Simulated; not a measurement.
BaAl2Ge2, a slab in vacuum

```
CELL_PARAMETERS angstrom
4.12223 0.00000 0.00000
2.19910 7.03181 0.00000
0.00000 0.00000 15.17556
ATOMIC_POSITIONS crystal
Ge 0.34934 0.28556 0.01465
Ge 0.31099 0.45945 0.27966
Ge 0.63322 0.78159 0.08874
Ge 0.54846 0.96099 0.35117
Ba 0.95160 0.12162 0.18194
Ba 0.90170 0.30129 0.44458
Al 0.22557 0.58150 0.11377
Al 0.18069 0.75013 0.37714
Al 0.69477 0.67118 0.24532
Al 0.64805 0.84558 0.51299
```

Level: PBE, no spin polarisation; 420 eV; 5×3×1 Γ-centred mesh; fermi-dirac occupations (width 0.1 eV); the program, fixed geometry.

Question: Which atom feels the largest force, and which way?

Answer: The largest is on Ge3: 0.96 eV/Å, components (-0.37, 0.38, -0.80). It makes 132° with the line to a nearest neighbour, Al7 at 2.48 Å.

Question: Is there a gap?

Answer: It is a metal, with about 6.4 states/eV a cell as the mean within 0.25 eV of the Fermi level, mostly Ge p (60 %) and Al p (20 %).

Question: How is the charge shared?

Answer: Bader charges in e: Ba +1.18, Al +0.07 to +1.42, Ge -2.06 to -0.57. In the mean Ba gives up most and Ge takes most.

Question: Is it stable against the elements?

Answer: 0.08 eV an atom against the elements' usual phases (free molecules for gases, crystals otherwise, with no correction for O₂ or N₂), so at this geometry it isn't bound against them. Relaxing would lower it.

Origin: a slab in vacuum, so it need not be a known compound. Caveats: the exchange-correlation potential is rough where the density is thin; the k mesh is coarse if the cell is a metal; stress is the mean over slab and vacuum.

The run behind this (10 atoms in its input) needed 1.9 min of wall time on 2 threads (processor not recorded). The program was a development build.
